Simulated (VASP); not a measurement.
VASP 6.6.1, r²SCAN single-point calculation, AlAs (zincblende)

INCAR

```
EDIFF = 1E-7
LCHARG = .TRUE.
SIGMA = 0.01
PREC = Accurate
METAGGA = R2SCAN
ENCUT = 520
NSW = 0
IBRION = -1
ISMEAR = 0
LWAVE = .FALSE.
LELF = .TRUE.
NELM = 120
ALGO = Normal
LREAL = .FALSE.
LASPH = .TRUE.
NBANDS = 11
ISIF = 2
```

KPOINTS

```
KPOINTS created by Atomic Simulation Environment
0
Gamma
8 8 8
0 0 0
```

KPOINTS_OPT

```
special points
7
Reciprocal
0.0000000000 0.0000000000 0.0000000000 1
-0.5000000000 -0.5000000000 0.0000000000 1
-0.3750000000 -0.3750000000 0.2500000000 1
-0.3750000000 0.0000000000 0.3750000000 1
0.0000000000 0.0000000000 0.5000000000 1
-0.5000000000 -0.2500000000 0.2500000000 1
0.0000000000 0.5000000000 0.5000000000 1
```

POSCAR

```
Al As
 1.0000000000000000
     0.0000000000000000    2.8389246377751847    2.8389246377751847
     2.8389246377751847    0.0000000000000000    2.8389246377751847
     2.8389246377751847    2.8389246377751847    0.0000000000000000
 Al  As
   1   1
Cartesian
  0.0000000000000000 -0.0000000000000000 -0.0000000000000000
  1.4194623188875921  1.4194623188875921  1.4194623188875921
```

VASP ran with the recommended PBE PAW datasets (8 valence electrons in the cell).

Command

```
mpirun -np 1 vasp_std
```

From OUTCAR

```
k-points           NKPTS =     29   k-points in BZ     NKDIM =     29   number of bands    NBANDS=     11

   NELECT =       8.0000    total number of electrons

   dimension x,y,z NGX =    30 NGY =   30 NGZ =   30
   dimension x,y,z NGXF=    60 NGYF=   60 NGZF=   60

  energy-cutoff  :      520.00
  volume of cell :       45.76
      direct lattice vectors                 reciprocal lattice vectors
     0.000000000  2.838924638  2.838924638    -0.176123027  0.176123027  0.176123027
     2.838924638  0.000000000  2.838924638     0.176123027 -0.176123027  0.176123027
     2.838924638  2.838924638  0.000000000     0.176123027  0.176123027 -0.176123027

 k-points in reciprocal lattice and weights: KPOINTS created by Atomic Simulation Env
   0.00000000  0.00000000  0.00000000       0.002
   0.12500000  0.00000000  0.00000000       0.016
   0.25000000  0.00000000  0.00000000       0.016
   0.37500000  0.00000000  0.00000000       0.016
   0.50000000  0.00000000  0.00000000       0.008
   0.12500000  0.12500000  0.00000000       0.012
   0.25000000  0.12500000  0.00000000       0.047
   0.37500000  0.12500000  0.00000000       0.047
   ...

 E-fermi :   3.7111

 k-point     1 :       0.0000    0.0000    0.0000
  band No.  band energies     occupation
      1      -8.6790      2.00000
      2       3.5888      2.00000
      3       3.5888      2.00000
      4       3.5888      2.00000
      5       6.2189      0.00000
      6       8.2828      0.00000
      7       8.2828      0.00000
      8       8.2828      0.00000
      9      13.0922      0.00000
     10      13.0922      0.00000
     11      13.2796      0.00000

 k-point     2 :       0.1250    0.0000    0.0000
  band No.  band energies     occupation
      1      -8.5206      2.00000
      2       2.2028      2.00000
      3       3.4262      2.00000
      4       3.4262      2.00000
      5       6.8982      0.00000
      6       8.5741      0.00000
      7       8.5741      0.00000
      8       8.7372      0.00000
      9      12.5089      0.00000
     10      12.5089      0.00000
     11      13.9939      0.00000

 k-point     3 :       0.2500    0.0000    0.0000
  band No.  band energies     occupation
      1      -8.0816      2.00000
      2       0.1924      2.00000
      3       3.1018      2.00000
      4       3.1018      2.00000
      5       6.6871      0.00000
      6       8.9278      0.00000
      7       8.9278      0.00000
      8      10.6012      0.00000
      9      12.4269      0.00000
     10      12.4269      0.00000
     11      13.7315      0.00000

 k-point     4 :       0.3750    0.0000    0.0000
  band No.  band energies     occupation
      1      -7.5154      2.00000
      2      -1.4099      2.00000
      3       2.8400      2.00000
      4       2.8400      2.00000
      5       6.3344      0.00000
      6       8.8073      0.00000
      7       8.8073      0.00000
      8      11.9200      0.00000
      9      13.7990      0.00000
     10      13.7990      0.00000
     11      14.0891      0.00000

 k-point     5 :       0.5000    0.0000    0.0000
  band No.  band energies     occupation
      1      -7.2141      2.00000
      2      -2.0669      2.00000
      3       2.7444      2.00000
      4       2.7444      2.00000
      5       6.2023      0.00000
      6       8.6860      0.00000
      7       8.6860      0.00000
      8      11.9688      0.00000
      9      15.5823      0.00000
     10      15.9092      0.00000
     11      15.9092      0.00000

 k-point     6 :       0.1250    0.1250    0.0000
  band No.  band energies     occupation
      1      -8.4674      2.00000
      2       2.2684      2.00000
      3       3.0868      2.00000
      4       3.0868      2.00000
      5       7.5569      0.00000
      6       7.6593      0.00000
      7       9.1162      0.00000
      8       9.1162      0.00000
      9      11.4822      0.00000
     10      13.3818      0.00000
     11      14.3795      0.00000

 k-point     7 :       0.2500    0.1250    0.0000
  band No.  band energies     occupation
      1      -8.1194      2.00000
      2       0.7212      2.00000
      3       2.6931      2.00000
      4       2.7487      2.00000
      5       7.3664      0.00000
      6       8.2098      0.00000
      7       9.6978      0.00000
      8       9.7529      0.00000
      9      11.7045      0.00000
     10      13.4679      0.00000
     11      15.0359      0.00000

 k-point     8 :       0.3750    0.1250    0.0000
  band No.  band energies     occupation
      1      -7.5808      2.00000
      2      -0.9091      2.00000
      3       2.2753      2.00000
      4       2.4629      2.00000
      5       7.0872      0.00000
      6       8.5917      0.00000
      7       9.7055      0.00000
      8      10.3118      0.00000
      9      13.4018      0.00000
     10      14.5558      0.00000
     11      14.8076      0.00000

 k-point     9 :       0.5000    0.1250    0.0000
  band No.  band energies     occupation
      1      -7.1508      2.00000
      2      -1.8753      2.00000
      3       1.8900      2.00000
      4       2.4713      2.00000
      5       6.9550      0.00000
      6       8.4988      0.00000
      7       9.3517      0.00000
      8      11.9910      0.00000
      9      13.7296      0.00000
     10      15.7395      0.00000
     11      16.0472      0.00000

 k-point    10 :      -0.3750    0.1250    0.0000
  band No.  band energies     occupation
      1      -7.2555      2.00000
      2      -1.6561      2.00000
      3       1.7451      2.00000
      4       2.7079      2.00000
      5       7.0712      0.00000
      6       8.6437      0.00000
      7       9.1585      0.00000
      8      12.1366      0.00000
      9      13.3202      0.00000
     10      14.2095      0.00000
     11      15.8390      0.00000

 k-point    11 :      -0.2500    0.1250    0.0000
  band No.  band energies     occupation
      1      -7.7729      2.00000
      2      -0.4074      2.00000
      3       1.9189      2.00000
      4       3.0881      2.00000
      5       7.3866      0.00000
      6       8.9438      0.00000
      7       9.0690      0.00000
      8      10.5782      0.00000
      9      11.7128      0.00000
     10      14.1209      0.00000
     11      15.2184      0.00000

 k-point    12 :      -0.1250    0.1250    0.0000
  band No.  band energies     occupation
      1      -8.2671      2.00000
      2       1.1649      2.00000
      3       2.5319      2.00000
      4       3.4195      2.00000
      5       7.5344      0.00000
      6       8.4798      0.00000
      7       8.6969      0.00000
      8       9.8038      0.00000
      9      11.5686      0.00000
     10      12.8925      0.00000
     11      15.0450      0.00000

 k-point    13 :       0.2500    0.2500    0.0000
  band No.  band energies     occupation
      1      -7.8750      2.00000
      2       0.3862      2.00000
      3       2.2244      2.00000
      4       2.2244      2.00000
      5       6.5726      0.00000
      6       7.8058      0.00000
      7      10.9346      0.00000
      8      10.9346      0.00000
      9      11.6473      0.00000
     10      14.2498      0.00000
     11      16.7095      0.00000

 k-point    14 :       0.3750    0.2500    0.0000
  band No.  band energies     occupation
      1      -7.4203      2.00000
      2      -0.6748      2.00000
      3       1.6087      2.00000
      4       1.9445      2.00000
      5       6.5004      0.00000
      6       7.7841      0.00000
      7      10.7857      0.00000
      8      11.3981      0.00000
      9      13.9232      0.00000
     10      15.2435      0.00000
     11      16.7766      0.00000

 k-point    15 :       0.5000    0.2500    0.0000
  band No.  band energies     occupation
      1      -6.9744      2.00000
      2      -1.5218      2.00000
      3       0.8366      2.00000
      4       1.9413      2.00000
      5       6.5505      0.00000
      6       9.2117      0.00000
      7      10.5247      0.00000
      8      11.0367      0.00000
      9      14.6475      0.00000
     10      15.7519      0.00000
     11      17.3484      0.00000

 k-point    16 :      -0.3750    0.2500    0.0000
  band No.  band energies     occupation
      1      -6.9108      2.00000
      2      -1.6011      2.00000
      3       0.4109      2.00000
      4       2.2130      2.00000
      5       6.8571      0.00000
      6       9.9847      0.00000
      7      10.5899      0.00000
      8      11.6673      0.00000
      9      12.8482      0.00000
     10      13.2532      0.00000
     11      17.0371      0.00000

 ...

  Total       -0.0108274     -0.0108274     -0.0108274     -0.0000000      0.0000000     -0.0000000
  in kB       -0.3790913     -0.3790913     -0.3790913     -0.0000000      0.0000000     -0.0000000
  external PRESSURE =      -0.3790913 kB  Pullay stress =       0.0000000 kB

 POSITION                                       TOTAL-FORCE (eV/Angst)
 -----------------------------------------------------------------------------------
      0.00000      0.00000      0.00000        -0.000000     -0.000000     -0.000000
      1.41946      1.41946      1.41946         0.000000      0.000000      0.000000
 -----------------------------------------------------------------------------------
    total drift:                               -0.000002     -0.000002     -0.000002

  FREE ENERGIE OF THE ION-ELECTRON SYSTEM (eV)
  ---------------------------------------------------
  free  energy   TOTEN  =       -22.6953877169 eV

  energy  without entropy=      -22.6953877169  energy(sigma->0) =      -22.69538772
```

* gap between bands v and c: 1.81 eV
* least direct gap: 2.63 eV
* pressure: 0.0 GPa

Band v is the last that the valence electrons fill when counted band by band, and c is the next.

The run took about 48 s on one core of a shared host (Intel Xeon Platinum 8488C) and held 0.17 GiB at most.
